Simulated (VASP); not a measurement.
# KI (Fm-3m) in VASP: a series of runs, part 2 of 2

VASP 6.6.1. Earlier steps stand in the parts before.

## Step 3: Single point, PBE

Input file INCAR:

```
PREC     = Accurate       # precision mode
ENCUT    = 520            # plane-wave cutoff, eV
EDIFF    = 1E-6           # SCF threshold, eV
ISMEAR   = -1             # smearing method
SIGMA    = 0.01           # smearing width, eV
LREAL    = False          # projectors in reciprocal space
LASPH    = True           # aspherical terms in the spheres
NELM     = 100            # most SCF steps
ALGO     = Normal         # electronic algorithm
ISIF     = 2              # what is computed and relaxed
LWAVE    = False          # write WAVECAR
LCHARG   = True           # write CHGCAR
GGA      = PE             # functional
LELF     = True           # ELF
LVHAR    = True         
NBANDS   = 15             # bands
```

Input file KPOINTS:

```
regular mesh
0
Gamma
  8 8 8
```

Input file POSCAR:

```
KI
1.0
    0.0000000000      3.5245500000      3.5245500000
    3.5245500000      0.0000000000      3.5245500000
    3.5245500000      3.5245500000      0.0000000000
K I
1 1
Direct
    0.0000000000      0.0000000000      0.0000000000
    0.5000000000      0.5000000000      0.5000000000
```

Potentials or basis: VASP PAW PBE potentials, release 64 (K_sv, I).

Command:

```
cat potpaw_PBE.64/K_sv/POTCAR potpaw_PBE.64/I/POTCAR > POTCAR
mpirun -np 1 vasp_std > vasp.out
```

OUTCAR:

```text
PREC = Accurate
   ENCUT = 520
   EDIFF = 1E-6
   ISMEAR = -1
   LREAL = False
   LASPH = True
   NELM = 100
   ISIF = 2
   GGA = PE

 ion  position               nearest neighbor table
   1  0.000  0.000  0.000-   2 3.52   2 3.52   2 3.52   2 3.52   2 3.52   2 3.52
   2  0.500  0.500  0.500-   1 3.52   1 3.52   1 3.52   1 3.52   1 3.52   1 3.52

  LATTYP: Found a face centered cubic cell.
 ALAT       =     7.0491000000

  Lattice vectors:

 A1 = (   0.0000000000,   3.5245500000,   3.5245500000)
 A2 = (   3.5245500000,   0.0000000000,   3.5245500000)
 A3 = (   3.5245500000,   3.5245500000,   0.0000000000)

Analysis of symmetry for initial positions (statically):
=====================================================================
 Subroutine PRICEL returns:
 Original cell was already a primitive cell.

 Routine SETGRP: Setting up the symmetry group for a
 face centered cubic supercell.

 Subroutine GETGRP returns: Found 48 space group operations
 (whereof 48 operations were pure point group operations)
 out of a pool of 48 trial point group operations.

[... 175 lines left out ...]
      5     -10.8921      2.00000
      6      -0.3794      2.00000
      7      -0.3794      2.00000
      8      -0.3794      2.00000
      9       3.5995      0.00000
     10       6.1146      0.00000
     11       6.1146      0.00000
     12       6.1146      0.00000
     13       6.8365      0.00000
     14       6.8365      0.00000
[... 401 lines left out ...]
      2     -12.4695      2.00000
      3     -12.3752      2.00000
      4     -12.3665      2.00000
      5     -10.6444      2.00000
      6      -1.4985      2.00000
      7      -0.9306      2.00000
      8      -0.7723      2.00000
      9       5.6666      0.00000
     10       6.4714      0.00000
     11       7.0307      0.00000
     12       7.9047      0.00000
     13       8.3398      0.00000
     14       8.5868      0.00000
     15       9.4397      0.00000

 [... further k-points ...]

------------------------ aborting loop because EDIFF is reached ----------------------------------------

  FORCE on cell =-STRESS in cart. coord.  units (eV):
  Direction    XX          YY          ZZ          XY          YZ          ZX
  --------------------------------------------------------------------------------------
  -------------------------------------------------------------------------------------
  Total        0.3917142      0.3917142      0.3917142     -0.0000000      0.0000000     -0.0000000
  in kB        7.1670242      7.1670242      7.1670242     -0.0000000      0.0000000     -0.0000000
  external PRESSURE =       7.1670242 kB  Pullay stress =       0.0000000 kB

 VOLUME and BASIS-vectors are now :
 -----------------------------------------------------------------------------
  energy-cutoff  :      520.00
  volume of cell :       87.57
      direct lattice vectors                 reciprocal lattice vectors
     0.000000000  3.524550000  3.524550000    -0.141862082  0.141862082  0.141862082
     3.524550000  0.000000000  3.524550000     0.141862082 -0.141862082  0.141862082
     3.524550000  3.524550000  0.000000000     0.141862082  0.141862082 -0.141862082

 POSITION                                       TOTAL-FORCE (eV/Angst)
 -----------------------------------------------------------------------------------
      0.00000      0.00000      0.00000         0.000000     -0.000000     -0.000000
      3.52455      3.52455      3.52455        -0.000000      0.000000      0.000000
 -----------------------------------------------------------------------------------
    total drift:                                0.000000     -0.000000     -0.000000

  FREE ENERGIE OF THE ION-ELECTRON SYSTEM (eV)
  ---------------------------------------------------
  free  energy   TOTEN  =        -5.5538116905 eV

  energy  without entropy=       -5.5538116905  energy(sigma->0) =       -5.55381169
```

It took 38 s on 1 thread of Intel Xeon Platinum 8488C (Sapphire Rapids), shared host; peak memory 0.25 GiB.

What came out:

| Quantity | Value |
| --- | --- |
| Free energy | -5.5538 eV |
| Pressure | 0.7 GPa |
| Band gap on the k mesh | 3.98 eV |

Levels at points of the mesh, in eV from the valence-band top:
| k point | band 6 | band 7 | band 8 | band 9 | band 10 | band 11 |
| --- | --- | --- | --- | --- | --- | --- |
| (0.00, 0.00, 0.00) | 0.00 | 0.00 | 0.00 | 3.98 | 6.49 | 6.49 |
| (0.50, 0.00, 0.00) | -1.34 | -0.34 | -0.34 | 5.53 | 7.73 | 8.16 |
| (0.50, 0.50, 0.00) | -1.01 | -0.37 | -0.37 | 4.92 | 5.78 | 8.10 |

Caveat: spin-orbit coupling is left out, which moves the levels of the heavy elements.

## Step 4: Single point, LDA

Input file INCAR:

```
SYSTEM = KI
ALGO = Normal ; EDIFF = 1E-7
ENCUT = 520 ; ISIF = 2
ISMEAR = -4 ; LASPH = .TRUE.
LCHARG = .FALSE. ; LREAL = .FALSE.
LWAVE = .FALSE. ; NBANDS = 15
NELM = 80 ; PREC = Accurate
SIGMA = 0.1
```

Input file KPOINTS:

```
k-points
0
G
  8 8 8
  0 0 0
```

POSCAR is that of step 3.

Potentials or basis: VASP PAW LDA potentials, release 64 (K_sv, I).

Command:

```
cat potpaw_LDA.64/K_sv/POTCAR potpaw_LDA.64/I/POTCAR > POTCAR
mpirun -np 1 vasp_std > vasp.out
```

It took 38 s on 1 thread of Intel Xeon Platinum 8488C (Sapphire Rapids), shared host; peak memory 0.21 GiB.

Results (log left out):

```yaml
Free_energy: -6.1334 eV
Pressure: -1.2 GPa
Band_gap_on_the_k_mesh: 3.63 eV
```

Levels at points of the mesh, in eV from the valence-band top:
| k point | band 6 | band 7 | band 8 | band 9 | band 10 | band 11 |
| --- | --- | --- | --- | --- | --- | --- |
| (0.00, 0.00, 0.00) | 0.00 | 0.00 | 0.00 | 3.63 | 6.28 | 6.28 |
| (0.50, 0.00, 0.00) | -1.40 | -0.36 | -0.36 | 5.26 | 7.46 | 7.97 |
| (0.50, 0.50, 0.00) | -1.05 | -0.38 | -0.38 | 4.68 | 5.49 | 7.95 |

Caveat: spin-orbit coupling is left out, which moves the levels of the heavy elements.

## Step 5: Single point, PBE, non-collinear spin, zero start, spin-orbit coupling

Input file INCAR:

```
SYSTEM = KI
ALGO = Normal
EDIFF = 1E-6
ENCUT = 520
GGA = PE
GGA_COMPAT = .FALSE.
ISIF = 2
ISMEAR = -1
LASPH = .TRUE.
LCHARG = .TRUE.
LORBIT = 11
LORBMOM = .TRUE.
LREAL = .FALSE.
LSORBIT = .TRUE.
LVHAR = .TRUE.
LWAVE = .FALSE.
MAGMOM = 0 0 0 0 0 0
NBANDS = 28
NELM = 150
PREC = Accurate
SIGMA = 0.01
```

KPOINTS is that of step 4.

POSCAR is that of step 4.

Potentials or basis: VASP PAW PBE potentials, release 64 (K_sv, I).

Command:

```
cat potpaw_PBE.64/K_sv/POTCAR potpaw_PBE.64/I/POTCAR > POTCAR
mpirun -np 1 vasp_ncl > vasp.out
```

Wall time 2.8 min (1 thread of Intel Xeon Platinum 8488C (Sapphire Rapids), shared host); peak memory 0.52 GiB.

Results (log left out):

- Free energy: -5.6799 eV
- Pressure: 0.7 GPa
- Net moment: 0.00 μB per cell
- Valence electrons inside the program's atomic spheres: K 7.56; I 4.35

Moments on the atoms (μB; x, y, z):
```
K   0.00 0.00 0.00
I   0.00 0.00 0.00
```

## Step 6: Overview

| level | potentials or basis | spin | smearing | gap on the mesh (eV) | pressure (GPa) |
| --- | --- | --- | --- | --- | --- |
| LDA | VASP PAW LDA potentials, release 64 (K_sv, I) | off | fermi-dirac 0.01 eV | 3.63 | -1.2 |
| PBE | VASP PAW PBE potentials, release 64 (K_sv, I) | off | fermi-dirac 0.01 eV | 3.98 | 0.7 |
| LDA | VASP PAW LDA potentials, release 64 (K_sv, I) | off | tetrahedron | 3.63 | -1.2 |
| PBE | VASP PAW PBE potentials, release 64 (K_sv, I) | non-collinear, zero start, SOC | fermi-dirac 0.01 eV | - | 0.7 |

Alike in all rows: task single point; cell as given; k mesh 8 × 8 × 8; cutoff (eV) 520.

Caveats: spin-orbit coupling is left out, which moves the levels of the heavy elements (at least some runs).

Total energies depend on the potentials used, so only differences within one code and one set of settings carry meaning.

## Step 7: Against experiment

Step 3. A measured gap of KI is 6.32 eV (a printed reference work, monograph); the calculated 3.98 eV misses it by -2.34 eV. Spin-orbit coupling on I is left out. The value is that of PBE on a finite k mesh, which can miss the band edges, without temperature or zero-point motion. Semilocal functionals fall short of measured gaps as a rule.
